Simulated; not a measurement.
This run works on a generated trial structure, not on a known crystal.

Input and command of a plane-wave DFT calculation:

```yaml
crystal:
  lattice:
    - [5.5057161748, 0.0, 0.0]
    - [0.0, 5.5057161748, 0.0]
    - [0.0, 0.0, 5.5057161748]
  atoms:
    - { symbol: Ga, position: [0.5, 0.5, 0.5] }
    - { symbol: B, position: [0.0, 0.0, 0.5] }
    - { symbol: B, position: [0.0, 0.5, 0.0] }
    - { symbol: B, position: [0.5, 0.0, 0.0] }
    - { symbol: Sb, position: [0.23488744, 0.23488744, 0.23488744] }
    - { symbol: Sb, position: [0.23488744, 0.76511256, 0.76511256] }
    - { symbol: Sb, position: [0.76511256, 0.23488744, 0.76511256] }
    - { symbol: Sb, position: [0.76511256, 0.76511256, 0.23488744] }
basis:
  ecutwfc: 420
kpoints:
  mp_grid: { grid: [8, 8, 8] }
hamiltonian:
  xc: pbe
scf:
  occupations: { method: gaussian, width: 0.1 }
output:
  forces: true
  stress: true
  eigenvalues: true
  write_density: true
  write_potential: true
  elf: true
  volumetric_format: npy
relax:
  adjacent_minimum: "off"
  f_tol: 0.01
  max_steps: 80
  cell: { stress_tol: 0.05 }
```

```bash
dft run input.yaml --threads 1 --pin off --max-ram 2560MiB --backend cpu --events-out ev --progress --plain --runs-dir out
```

Processor: Arm Neoverse V1, 1 thread, on a host shared with other jobs.

Estimate time, memory and problem size.

About 3.1 min, peak memory 0.52 GiB. It solves 50 bands at 35 k points (after reduction by symmetry) with about 3239 plane waves (on the last cell), in 36 SCF iterations over 5 ionic steps.
